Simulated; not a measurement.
This run works on a generated trial structure, not on a known crystal.

Input and command of a plane-wave DFT calculation:

```yaml
crystal:
  lattice:
    - [0.0, 4.64868664, 4.64868664]
    - [4.64868664, 0.0, 4.64868664]
    - [4.64868664, 4.64868664, 0.0]
  atoms:
    - { symbol: Fe, position: [0.625, 0.625, 0.625], spin: 4.0 }
    - { symbol: Fe, position: [0.625, 0.625, 0.125], spin: 4.0 }
    - { symbol: Fe, position: [0.625, 0.125, 0.625], spin: 4.0 }
    - { symbol: Fe, position: [0.125, 0.625, 0.625], spin: 4.0 }
    - { symbol: Sb, position: [0.125, 0.125, 0.125] }
    - { symbol: Sb, position: [0.125, 0.125, 0.625] }
    - { symbol: Sb, position: [0.125, 0.625, 0.125] }
    - { symbol: Sb, position: [0.625, 0.125, 0.125] }
basis:
  ecutwfc: 420
kpoints:
  mp_grid: { grid: [3, 3, 3] }
hamiltonian:
  xc: pbe
scf:
  occupations: { method: gaussian, width: 0.2 }
  lower_state_search: "off"
output:
  forces: true
  stress: true
  eigenvalues: true
  populations: true
magnetization:
  spin_polarized: true
relax:
  adjacent_minimum: "off"
  f_tol: 0.08
  max_steps: 16
  cell: { stress_tol: 0.8 }
```

```bash
dft run input.yaml --threads 1 --pin off --max-ram 2560MiB --backend cpu --events-out ev --progress --plain --runs-dir out
```

Processor: Arm Neoverse V1, 1 thread, on a host shared with other jobs.

Task: How long does it run, and how much memory does it take?

Result: About 71 s, peak memory 0.58 GiB. It solves 84 bands at 4 k points (after reduction by symmetry) with about 2891 plane waves (on the last cell), in 53 SCF iterations over 5 ionic steps.
